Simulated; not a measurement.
## What DFT gives for YAgGe

```
CELL_PARAMETERS angstrom
7.06671 0.00000 0.00000
-3.53336 6.11995 0.00000
0.00000 0.00000 4.09004
ATOMIC_POSITIONS crystal
Ag 0.00000 0.00000 0.00000
Y 0.58670 0.00000 0.00000
Y 0.41330 0.41330 0.00000
Y 0.00000 0.58670 0.00000
Ge 0.24670 0.00000 0.50000
Ge 0.75330 0.75330 0.50000
Ge 0.00000 0.24670 0.50000
Ag 0.33330 0.66670 0.50000
Ag 0.66670 0.33330 0.50000
```

The numbers come from plane-wave PAW DFT: PBE, no spin polarisation, 420 eV, 6×6×8 Γ-centred k points, fermi-dirac occupations (width 0.1 eV). Nothing was relaxed.

- Electronic structure: It is a metal, with about 4.3 states/eV a cell as the mean within 0.25 eV of the Fermi level, mostly Y d (51 %) and Ge p (22 %).
- Charges: Bader charges in e: Y +1.54, Ag -1.18 to -0.56, Ge -0.56. In the mean Y gives up most and Ag takes most.
- Forces: The largest is on Ge5 (and as large on other atoms): 0.66 eV/Å, components (0.66, 0.00, 0.00). It makes 130° with the line to a nearest neighbour, Ag1 at 2.69 Å.
- Formation energy: -0.38 eV an atom against the elements' usual phases (free molecules for gases, crystals otherwise, with no correction for O₂ or N₂), so it is bound against them; other compounds may still compete. Relaxing would lower it.
- Stress: The pressure is 8.5 GPa (compression positive), so with the atoms held at these fractions the cell would first expand.
- Contacts: Ag–Ge at 2.69 Å: least valence density 0.32 e/Å³ and ELF 0.38 there. Ag–Y at 2.92 Å: least valence density 0.20 e/Å³ and ELF 0.14 there. Ge–Ge at 3.02 Å: least valence density 0.19 e/Å³ and ELF 0.32 there. These are pseudo-fields; inside the PAW spheres they differ from the all-electron ones.

Origin: a known structure type with other elements, at an estimated volume, so it need not be a known compound.

Time and hardware: the run behind this (9 atoms in its input) needed 3.9 min (wall time) on one thread (processor not recorded). The program was a development build.
